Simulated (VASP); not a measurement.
Input of a VASP 6.6.1 run:

The input INCAR:

```
PREC = Accurate ; ENCUT = 400
EDIFF = 1E-6 ; ISMEAR = 0
SIGMA = 0.05 ; LREAL = Auto
LASPH = True ; NELM = 100
ALGO = Normal ; ISIF = 2
LWAVE = False ; LCHARG = False
GGA = PE ; IVDW = 12
NBANDS = 332 ; ISYM = 0
LUSENCCL = False
```

KPOINTS

```
regular mesh
0
Gamma
  3 2 1
```

Contents of POSCAR:

```
Ti12HO24
1.0
    6.4968971055      0.0000000000      0.0000000000
    0.0000000000      8.8770000000      0.0000000000
    0.0000000000      0.0000000000     27.7752373912
O Ti H
48 24 2
Direct
    0.0000000000      0.0000000000      0.0900082316
    0.5000000000      0.0000000000      0.2069630755
    0.0000000000      0.0000000000      0.1810926640
    0.6947000000      0.1666666667      0.1355504478
    0.3053000000      0.1666666667      0.1355504478
    0.0000000000      0.0000000000      0.3239179194
    0.5000000000      0.0000000000      0.2980475079
    0.1947000000      0.1666666667      0.2525052917
    0.8053000000      0.1666666667      0.2525052917
    0.5000000000      0.0000000000      0.4408727632
    1.0000000000      0.0000000000      0.4150023518
    0.6947000000      0.1666666667      0.3694601356
    0.3053000000      0.1666666667      0.3694601356
    0.5000000000      0.0000000000      0.5319571957
    0.1947000000      0.1666666667      0.4864149794
    0.8053000000      0.1666666667      0.4864149794
    0.0000000000      0.3333333333      0.0900082316
    0.5000000000      0.3333333333      0.2069630755
    0.0000000000      0.3333333333      0.1810926640
    0.6947000000      0.5000000000      0.1355504478
    0.3053000000      0.5000000000      0.1355504478
    0.0000000000      0.3333333333      0.3239179194
    0.5000000000      0.3333333333      0.2980475079
    0.1947000000      0.5000000000      0.2525052917
    0.8053000000      0.5000000000      0.2525052917
    0.5000000000      0.3333333333      0.4408727632
    1.0000000000      0.3333333333      0.4150023518
    0.6947000000      0.5000000000      0.3694601356
    0.3053000000      0.5000000000      0.3694601356
    0.5000000000      0.3333333333      0.5319571957
    0.1947000000      0.5000000000      0.4864149794
    0.8053000000      0.5000000000      0.4864149794
    0.0000000000      0.6666666667      0.0900082316
    0.5000000000      0.6666666667      0.2069630755
    0.0000000000      0.6666666667      0.1810926640
    0.6947000000      0.8333333333      0.1355504478
    0.3053000000      0.8333333333      0.1355504478
    0.0000000000      0.6666666667      0.3239179194
    0.5000000000      0.6666666667      0.2980475079
    0.1947000000      0.8333333333      0.2525052917
    0.8053000000      0.8333333333      0.2525052917
    0.5000000000      0.6666666667      0.4408727632
    1.0000000000      0.6666666667      0.4150023518
    0.6947000000      0.8333333333      0.3694601356
    0.3053000000      0.8333333333      0.3694601356
    0.5000000000      0.6666666667      0.5319571957
    0.1947000000      0.8333333333      0.4864149794
    0.8053000000      0.8333333333      0.4864149794
    0.5000000000      0.0000000000      0.1355504478
    1.0000000000      0.1666666667      0.1355504478
    0.0000000000      0.0000000000      0.2525052917
    0.5000000000      0.1666666667      0.2525052917
    0.5000000000      0.0000000000      0.3694601356
    1.0000000000      0.1666666667      0.3694601356
    0.0000000000      0.0000000000      0.4864149794
    0.5000000000      0.1666666667      0.4864149794
    0.5000000000      0.3333333333      0.1355504478
    1.0000000000      0.5000000000      0.1355504478
    0.0000000000      0.3333333333      0.2525052917
    0.5000000000      0.5000000000      0.2525052917
    0.5000000000      0.3333333333      0.3694601356
    1.0000000000      0.5000000000      0.3694601356
    0.0000000000      0.3333333333      0.4864149794
    0.5000000000      0.5000000000      0.4864149794
    0.5000000000      0.6666666667      0.1355504478
    1.0000000000      0.8333333333      0.1355504478
    0.0000000000      0.6666666667      0.2525052917
    0.5000000000      0.8333333333      0.2525052917
    0.5000000000      0.6666666667      0.3694601356
    1.0000000000      0.8333333333      0.3694601356
    0.0000000000      0.6666666667      0.4864149794
    0.5000000000      0.8333333333      0.4864149794
    0.0000000000      0.6666666667      0.5551812684
    0.5000000000      0.6666666667      0.5668803895
```

Potentials or basis: VASP PAW PBE potentials, release 64 (O, Ti_sv, H).

Run with:

```sh
$ cat potpaw_PBE.64/O/POTCAR potpaw_PBE.64/Ti_sv/POTCAR potpaw_PBE.64/H/POTCAR > POTCAR
$ mpirun -np 1 vasp_std > vasp.out
```

(1) What does it give for the band gap on the k mesh?

(2) What does it give for the dispersion energy per atom?

(3) Predict the largest force.

Answers

(1) 0.76 eV, indirect (least direct gap 0.79 eV).

(2) -0.204 eV.

(3) 3.451 eV/Å.

Run time: the PBE+D3(BJ) single point behind this (74 atoms in its input) needed 6.1 min (wall time) on one NVIDIA H100 GPU, with one MPI rank of AMD EPYC 7R13 (Zen 3). The host and GPU were shared with other jobs, which can slow a run.
